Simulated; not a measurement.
The calculation used DFT PBE, scalar-relativistic, plane waves, PAW. Settings: cutoff 420 eV, Γ-centred meshes spaced at most about 0.3 Å⁻¹, and about 0.25 Å⁻¹ or finer for metals (2π included), Gaussian smearing. No spin polarisation.

Temperature and zero-point effects are left out.

Task: Order these relaxed structures of Ta₄Al by energy, lowest first, with the energy over the lowest of them.
A. Space group R-3m (No. 166), trigonal, a = 4.671 Å, c = 14.200 Å. Around Ta on its first site lie 5 Ta at 2.81–2.84 Å, 3 Al at 2.86 Å and 6 Ta at 3.31 Å; Ta on its second site has 7 Ta at 2.82–2.88 Å, 1 Al at 2.87 Å, 3 Al at 3.28 Å and 3 Ta at 3.31 Å; Al is surrounded by 8 Ta at 2.86–2.87 Å and 6 Ta at 3.28 Å.
B. Space group I4/m (No. 87), tetragonal, a = 6.383 Å, c = 4.410 Å. Ta has 3 Al at 2.82–2.98 Å and 9 Ta at 2.84–3.04 Å; Al has 12 Ta at 2.82–2.98 Å.

Result: A (0 meV/atom), B (22 meV/atom). Counting all near atoms (those within 1.25 times the shortest distance at each site; a plus sign parts nearer from farther groups): A has Ta 8+6, Al 8+6; B has Ta 12, Al 12. Both come from invented guesses. The lowest form computed isn't among them: it has Ta and Al ordered on bcc sites, space group I4/mmm (No. 139), 17.7 Å³/atom and lies 96 meV/atom below the best shown.

The k mesh leaves some 4 meV/atom of noise in the energy of each metallic cell. Spin–orbit coupling, which can matter for Ta, is left out. Cells relaxed within their symmetry can be saddle points. Some types were kept out of the candidates beforehand, so the set may lack a known form.
